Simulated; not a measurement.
The calculation used an electronic-structure code, DFT PBE, scalar-relativistic, plane waves, PAW. All cells share a 420 eV cutoff and Γ-centred k meshes spaced at most about 0.3 Å⁻¹ (about 0.25 or finer for metals, 2π included). No spin polarisation.

These are static total energies at zero pressure.

Question: Which of these relaxed structures of ZnCdTeS4 is the lowest in energy?
A.

```
Zn Cd Te S
1.0
     3.95727    0.00000    0.00000
    -1.97864    3.42710    0.00000
     0.00000    0.00000   11.78510
Zn Cd Te S
1 1 1 4
Cartesian
  0.0000 2.2847 0.5760
  1.9786 1.1424 3.9926
  0.0000 2.2847 7.7396
  1.9786 1.1424 9.1907
  0.0000 2.2847 3.0215
  0.0000 0.0000 11.7208
  0.0000 0.0000 6.1499
```

B.

```
Zn Cd Te S
1.0
     6.45706    0.00000    0.00000
     0.00000    3.84837    0.00000
    -0.95150    0.00000    6.65572
Zn Cd Te S
1 1 1 4
Direct
  0.00000 0.00000 0.00000
  0.00000 0.00000 0.50000
  0.50000 0.50000 0.00000
  0.67394 0.00000 0.79546
  0.13525 0.50000 0.75533
  0.86475 0.50000 0.24466
  0.32606 0.00000 0.20454
```

C.

```
Zn Cd Te S
1.0
    -2.90438    2.90438    5.54537
     2.90438   -2.90438    5.54537
     2.90438    2.90438   -5.54537
Zn Cd Te S
1 1 1 4
Direct
  0.25000 0.75000 0.50000
  0.00000 0.00000 0.00000
  0.50000 0.50000 0.00000
  0.60717 0.61341 0.50234
  0.89516 0.39283 0.00623
  0.11107 0.10484 0.49766
  0.38659 0.88893 0.99377
```

Answer: A. The next of these, B, lies 22 meV/atom higher. Forms: A P3m1; B P2/m; C I-4. Counting S atoms around Cd, Te and Zn (those within 1.25 times the shortest such distance or 1.15 times the sum of covalent radii, 1.27 where that leaves under three; a plus sign parts nearer from farther groups): A has Zn 4, Cd 3, Te 6; B has Zn 2+4, Cd 4+2, Te 6; C has Zn 4, Cd 4, Te 4. All come from invented guesses. The lowest form computed isn't among them: it has space group Imma (No. 74), 23.1 Å³/atom and lies 38 meV/atom below the best shown.

The k mesh leaves some 4 meV/atom of noise in the energy of each metallic cell. No dispersion correction is applied, so the spacing and binding between layers, chains or molecules are poorly described (P3m1), and this can change margins and order among such cells. These runs have no spin–orbit coupling, which can matter for Te. Cells relaxed within their symmetry can be saddle points. Some structure types and database cells were kept out of the candidates from the start, so a known form may be missing.
